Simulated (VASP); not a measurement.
## Y (an interface model): relaxation of the atoms with PBE

Y (an interface model):

```
Y
1.0
     3.64466    0.00000    0.00000
    -1.82233    3.15637    0.00000
     0.00000    0.00000   34.13836
Y
12
Direct
  0.00000 0.00000 0.00000
  0.33333 0.66667 0.08333
  0.00000 0.00000 0.16667
  0.33333 0.66667 0.25000
  0.66667 0.33333 0.33333
  0.00000 0.00000 0.41667
  0.66667 0.33333 0.50000
  0.00000 0.00000 0.58333
  0.33333 0.66667 0.66667
  0.66667 0.33333 0.75000
  0.33333 0.66667 0.83333
  0.66667 0.33333 0.91667
```

The cell was built by a generator and needn't be a form met in nature.

```json
{
  "Program": "VASP 6.6.1",
  "Task": "relaxation of the atoms",
  "Functional": "PBE",
  "Potentials or basis": "VASP PAW PBE potentials, release 64 (Y_sv)",
  "Cutoff": "520 eV",
  "k mesh": "15 × 15 × 3",
  "Occupations": "methfessel-paxton, width 0.1 eV",
  "Spin": "no spin polarisation",
  "Dipole correction": "no",
  "Further INCAR settings": "ALGO = Normal; EDIFF = 1e-06; IBRION = 2; EDIFFG = -0.01; NSW = 90"
}
```

The energy gained by relaxing is 0.4 meV/atom. The ionic steps are 5, the pressure after relaxing is -0.3 GPa and the largest force after relaxing is 0.008 eV/Å. The band gap on the k mesh is none (metal or under the smearing width).

Forces in eV/Å, atoms in the order of the input:
```
Y    0.000  0.000  0.008
Y    0.000  0.000 -0.004
Y    0.000  0.000  0.004
Y    0.000  0.000 -0.008
Y    0.000  0.000  0.008
Y    0.000  0.000 -0.004
Y    0.000  0.000  0.004
Y    0.000  0.000 -0.008
Y    0.000  0.000  0.008
Y    0.000  0.000 -0.004
Y    0.000  0.000  0.004
Y    0.000  0.000 -0.008
```

Stress tensor (GPa, compression positive):
```
-0.75  0.00  0.00
 0.00 -0.75  0.00
 0.00  0.00  0.55
```

Step by step:
```
step  energy change (eV)  largest force (eV/Å)  pressure (GPa)
   1              0.0000                0.0746           -0.33
   2             -0.0018                0.0570           -0.33
   3             -0.0048                0.0204           -0.32
   4             -0.0049                0.0171           -0.32
   5             -0.0050                0.0075           -0.32
```

Final structure:
```xyz
12
Lattice="3.6447 0.0000 0.0000 -1.8223 3.1564 0.0000 0.0000 0.0000 34.1384" Properties=species:S:1:pos:R:3 pbc="T T T"
Y     0.0000    0.0000    0.0107
Y     0.0000    2.1042    2.8613
Y     3.6447    0.0000    5.6733
Y     0.0000    2.1042    8.5239
Y     1.8223    1.0521   11.3902
Y     0.0000    0.0000   14.2408
Y     1.8223    1.0521   17.0527
Y     0.0000    0.0000   19.9033
Y     0.0000    2.1042   22.7696
Y     1.8223    1.0521   25.6202
Y     0.0000    2.1042   28.4322
Y     1.8223    1.0521   31.2828
```

Levels at points of the mesh, in eV from the Fermi level:
```
           k point  band 63  band 64  band 65  band 66  band 67  band 68  band 69  band 70  band 71  band 72
(0.00, 0.00, 0.00)     0.78     0.78     0.86     0.91     0.98     1.42     1.42     1.54     1.54     1.54
```

Run time: 31 min on 4 MPI ranks on Intel(R) Xeon(R) 6975P-C (Granite Rapids), with other jobs on the host, peak memory 1.6 GiB a rank.
